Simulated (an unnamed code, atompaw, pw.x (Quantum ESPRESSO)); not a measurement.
# W: does the PAW (atompaw) potential hold in the solid?

- Element: tungsten (W)
- Generator: atompaw 4.2.0.5
- Type: PAW
- Functional: PBEsol
- Relativity: scalar-relativistic
- Frozen core: [Kr] 4d10 4f14
- Valence charge: 14
- Reference configuration: 5s2 5p6 5d4 6s1.5 6p0.5
- Partial waves: 5s (bound): rc 1.55 bohr; 6s (bound): rc 2.25 bohr; 5p (bound): rc 1.35 bohr; 6p (bound): rc 2.25 bohr; 5d (bound): rc 2.00 bohr; 5d channel at 1.45 Ry: rc 2.00 bohr
- Local potential: ultrasoft scheme with l = 3 at 0.5 Ry, radius 1.65 bohr
- Core correction: smooth core density matched at 1.90 bohr
- Augmentation charge: besselshape compensation charge, radius 1.65 bohr; PAW radius 2.25 bohr; waves and projectors: custom polynom vanderbiltortho

Crystal test: fcc W in pw.x 7.5, no spin, 14³ k-points, Fermi–Dirac smearing 0.01 Ry, cutoffs 70/700 Ry. The reference is all-electron LAPW (unnamed code) with the same functional, mesh and smearing; V0 and B0 come from Birch–Murnaghan fits to the pressures at five volumes. Errors are pseudo minus all-electron; Δ is the rms difference of the E(V) curves that follow from these fits, minima aligned, over ±6 % about the mean V0. Mesh and smearing are coarse, so the numbers serve the comparison and aren't converged zero-temperature values; the lattice is a test structure that the element need not adopt.

All-electron: a0 = 4.000 Å (V0 = 16.00 Å³/atom), B0 = 298.8 GPa.

How far does the potential miss the all-electron equation of state?

mean pressure error (GPa): -1.05; a0 (Å): 3.996; a0 error (%): -0.12; B0 error (%): +0.7; Δ (meV/atom): 3.7.

```
V (Å³/atom)  P all-electron (GPa)  P pseudo (GPa)
     15.195                 17.15           15.99
     15.595                  8.12            7.02
     15.995                  0.14           -0.90
     16.395                 -6.90           -7.89
     16.795                -13.11          -14.05
```

At the middle volume, how do free energy and pressure move when the wave cutoff is lowered (ecutrho held at 700 Ry)?

```
cutoff (Ry)  shift of F (meV/atom)  shift of P (GPa)
         32                 +207.4             -2.32
         42                  +61.6             -2.88
         56                   +3.1             -0.08
```

The run at the middle volume (104 k-points, 8 iterations) took about 15 s on one core of a shared host (AMD EPYC 9R45 96-Core Processor, 96 threads, 376 GiB, load 47).
